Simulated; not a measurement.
**Trial structures of Si3Ni: starts and ends**

These are results of an electronic-structure code, DFT PBE, scalar-relativistic, plane waves, PAW, not measurements. Settings: cutoff 420 eV, Γ-centred meshes spaced at most about 0.3 Å⁻¹, and about 0.25 Å⁻¹ or finer for metals (2π included), Gaussian smearing. No spin polarisation in the final relaxations.

Each guess was relaxed in cell and atoms at zero pressure, within the symmetry of its start. Temperature and zero-point effects are left out. Coordination counts Si atoms around Ni (those within 1.25 times the shortest such distance or 1.15 times the sum of covalent radii, 1.27 where that leaves under three; a plus sign parts nearer from farther groups).

```csv
guess,made from,start group,V start (Å³/atom),end group,V end (Å³/atom),coordination at the end,gap on mesh (eV),E over the lowest end (meV/atom)
1,LaTl3 type,Pm-3m,12.0,Pm-3m (Cu3Au (L1_2)),13.1,Ni 12,0,0
2,Cr3Ga type,Pm-3n,13.1,Pm-3n (A15),13.2,Ni 12,0,30
3,Li3N type,P6/mmm,14.4,?,?,?,?,?
4,Ta3Ir type,Fm-3m,14.5,Fm-3m (BiF3 (D0_3)),13.3,Ni 8+6,0,48
```

Guess 3 as it starts:

```xyz
4
Lattice="3.9752 0.0000 0.0000 -1.9876 3.4426 0.0000 0.0000 0.0000 4.1954" Properties=species:S:1:pos:R:3 pbc="T T T"
Si    0.0000    0.0000    2.0977
Si    0.0000    2.2951    0.0000
Si    1.9876    1.1475    0.0000
Ni    0.0000    0.0000    0.0000
```

Problem. Predict the end of this guess and its energy over the lowest end.

Solution. It ends in the Li3N type, space group P6/mmm (No. 191), with a = 4.259 Å, c = 4.455 Å, 17.5 Å³/atom and no gap. It lies 242 meV/atom over the lowest end, above guess 4 and so the highest of the set. Counting Si atoms around Ni, this end has Ni 2+6 and the lowest (guess 1) has Ni 12. This end holds Si–Si nets (shortest 2.46 Å); in the lowest (guess 1) the shortest Si–Si distance is 2.65 Å, near bonding range too.

```cif
data_structure
_symmetry_space_group_name_H-M 'P6/mmm'
_symmetry_Int_Tables_number 191
_cell_length_a 4.2588
_cell_length_b 4.2588
_cell_length_c 4.4555
_cell_angle_alpha 90.000
_cell_angle_beta 90.000
_cell_angle_gamma 120.000
_cell_volume 69.98
loop_
_atom_site_label
_atom_site_type_symbol
_atom_site_symmetry_multiplicity
_atom_site_Wyckoff_symbol
_atom_site_fract_x
_atom_site_fract_y
_atom_site_fract_z
_atom_site_occupancy
Si1 Si 1 b 0.00000 0.00000 0.50000 1
Si2 Si 2 c 0.33333 0.66667 0.00000 1
Ni1 Ni 1 a 0.00000 0.00000 0.00000 1
```

Formation energies are uncorrected and refer to the elements' standard structures at the same level.

Problem. Is the lowest end bound against the elements?

Solution. No: its formation energy is +0.24 eV/atom. It can't be a ground state, since the elements alone are lower.

Trial moments died out on the coarse mesh in Pm-3m, Pm-3n, Fm-3m and P6/mmm; another magnetic start might hold. Cells relaxed within their symmetry can be saddle points. A lower structure may well exist outside this small set. Some candidate types were left out of the draw beforehand, so a known form may be missing.

Wall times with 4 to 8 atoms in the input, where recorded: PBE single point (4 runs), 7.5 to 14 s each; PBE cell relaxation (4 runs), 44 to 70 s each. They ran on one thread of Intel Xeon at 2.5 GHz (Skylake/Cascade Lake). Launch command: `dft run input.yaml --threads 1 --pin off --max-ram 2560MiB --backend cpu --events-out ev --progress --plain --runs-dir out`. The times give a sense of scale, and aren't a controlled comparison. The hosts were shared, and the program was a development build.
